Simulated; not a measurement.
Theory: DFT PBE, scalar-relativistic, plane waves, PAW. Settings: cutoff 420 eV, Γ-centred meshes spaced at most about 0.3 Å⁻¹, and about 0.25 Å⁻¹ or finer for metals (2π included), Gaussian smearing. No spin polarisation.

These are static total energies at zero pressure.

Question: Order these relaxed structures of Zn2CdO3 by energy, lowest first, with the energy over the lowest of them.
A.

```cif
data_structure
_symmetry_space_group_name_H-M 'I4/mmm'
_symmetry_Int_Tables_number 139
_cell_length_a 3.2109
_cell_length_b 3.2109
_cell_length_c 13.3170
_cell_angle_alpha 90.000
_cell_angle_beta 90.000
_cell_angle_gamma 90.000
_cell_volume 137.30
loop_
_atom_site_label
_atom_site_type_symbol
_atom_site_symmetry_multiplicity
_atom_site_Wyckoff_symbol
_atom_site_fract_x
_atom_site_fract_y
_atom_site_fract_z
_atom_site_occupancy
Zn1 Zn 4 e 0.50000 0.50000 0.17101 1
Cd1 Cd 2 a 0.00000 0.00000 0.00000 1
O1 O 2 b 0.50000 0.50000 0.00000 1
O2 O 4 e 0.50000 0.50000 0.32515 1
```

B.

```cif
data_structure
_symmetry_space_group_name_H-M 'P6_3mc'
_symmetry_Int_Tables_number 186
_cell_length_a 3.3744
_cell_length_b 3.3744
_cell_length_c 16.7059
_cell_angle_alpha 90.000
_cell_angle_beta 90.000
_cell_angle_gamma 120.000
_cell_volume 164.74
loop_
_atom_site_label
_atom_site_type_symbol
_atom_site_symmetry_multiplicity
_atom_site_Wyckoff_symbol
_atom_site_fract_x
_atom_site_fract_y
_atom_site_fract_z
_atom_site_occupancy
Zn1 Zn 2 b 0.33333 0.66667 0.99524 1
Zn2 Zn 2 b 0.33333 0.66667 0.34019 1
Cd1 Cd 2 b 0.33333 0.66667 0.67038 1
O1 O 2 b 0.33333 0.66667 0.11315 1
O2 O 2 b 0.33333 0.66667 0.45920 1
O3 O 2 b 0.33333 0.66667 0.80394 1
```

Answer: B (0 meV/atom), A (128 meV/atom). Forms: B P6_3mc; A I4/mmm. Counting O atoms around Cd and Zn (those within 1.25 times the shortest such distance or 1.15 times the sum of covalent radii, 1.27 where that leaves under three; a plus sign parts nearer from farther groups): B has Zn 4, Cd 4; A has Zn 1+5, Cd 6. Both come from invented guesses. The lowest form computed isn't among them: it has Zn and Cd ordered on zinc blende sites, space group I-4m2 (No. 119), 13.7 Å³/atom and lies 14 meV/atom below the best shown.

Cells relaxed within their symmetry can be saddle points. Some structure types and database cells were kept out of the candidates from the start, so a known form may be missing.
